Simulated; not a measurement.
**BeTe: from a first guess to the relaxed wurtzite type**

First guess:

```xyz
4
Lattice="4.0417 0.0000 0.0000 -2.0209 3.5002 0.0000 0.0000 0.0000 6.5880" Properties=species:S:1:pos:R:3 pbc="T T T"
Be    0.0000    2.3335    0.0000
Be    2.0209    1.1667    3.2940
Te    0.0000    2.3335    2.4771
Te    2.0209    1.1667    5.7711
```

Computed with an electronic-structure code, DFT, PBE, PAW with the program's default frozen-core files, scalar-relativistic.

Cell and atoms relax within the symmetry of the start on a 9×9×5 k mesh with 0.03 eV Fermi–Dirac smearing.

The start is built from a prototype, known or not as a phase of this compound; the cutoff is 420 eV.

Spin–orbit coupling is left out, though it moves levels of the heavy atoms by tenths of an eV or more.

(1) What is the pressure of the first guess?

(2) What does it relax to?

(3) How much energy does the relaxation release?

Answers

(1) -1.36 GPa.

(2) a = 3.991 Å, b = 3.991 Å, c = 6.586 Å, α = 90.00°, β = 90.00°, γ = 120.00° (conventional cell), 22.71 Å³ per atom:
Space group P6_3mc (No. 186). a = 3.991 Å, b = 3.991 Å, c = 6.586 Å, α = 90.00°, β = 90.00°, γ = 120.00°
| atom | site | symmetry | x | y | z |
| --- | --- | --- | --- | --- | --- |
| Be | 2b | 3m. | 0.3333 | 0.6667 | 0.0012 |
| Te | 2b | 3m. | 0.3333 | 0.6667 | 0.3748 |

(3) 3 meV/atom.

Time and hardware: the run behind this (4 atoms in its input) needed 23 s (wall time) on one thread (processor not recorded). The program was a development build.
